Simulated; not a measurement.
# In2SbAs and its competing phases

Method: DFT PBE, scalar-relativistic, plane waves, PAW. Settings: cutoff 420 eV, Γ-centred meshes spaced at most about 0.3 Å⁻¹, and about 0.25 Å⁻¹ or finer for metals (2π included), Gaussian smearing. No spin polarisation.

Formation energies are uncorrected and refer to the elements' standard structures at the same level.

These are static total energies at zero pressure. These runs have no spin–orbit coupling, which can matter for Sb. The reference form of As is held partly by dispersion forces, which this level lacks.

The competitors are the elements and 9 reference phases of this chemical system (from databases or known types, among them In2Sb, In2SbAs, In3As, In3Sb, In5Sb3, InAs, InSb, InSb3), relaxed at the same level; other known phases may be missing.

The candidate was reached from: As/Sb ordered on a cell of InSb.

```cif
data_structure
_symmetry_space_group_name_H-M 'P 1'
_symmetry_Int_Tables_number 1
_cell_length_a 3.0038
_cell_length_b 6.0311
_cell_length_c 6.2292
_cell_angle_alpha 90.000
_cell_angle_beta 90.000
_cell_angle_gamma 90.000
_cell_volume 112.85
loop_
_atom_site_label
_atom_site_type_symbol
_atom_site_fract_x
_atom_site_fract_y
_atom_site_fract_z
_atom_site_occupancy
In1 In 0.00000 0.00000 0.96418 1
In2 In 0.00000 0.00000 0.45967 1
Sb1 Sb 0.00000 0.50000 0.87718 1
As1 As 0.00000 0.50000 0.44898 1
```

Q: Is it stable, and against what?

A: Not stable. Its formation energy is 0.099 eV/atom. The lowest competing mixture at this composition is this:

```tsv
phase	space group	source	share of atoms	ΔE_f (eV/atom)
InAs	F-43m (No. 216)	COD	0.5000	-0.244
InSb	F-43m (No. 216)	COD	0.5000	-0.128
```

The mixture lies at -0.186 eV/atom, and the candidate lies 0.29 eV/atom above it (0.28 eV/atom from unrounded values). The candidate matches no cell in the subsets of the Crystallography Open Database and the Materials Project at hand. A phase this far over the hull is unlikely to be made. It holds Sb–Sb chains (shortest 3.00 Å).
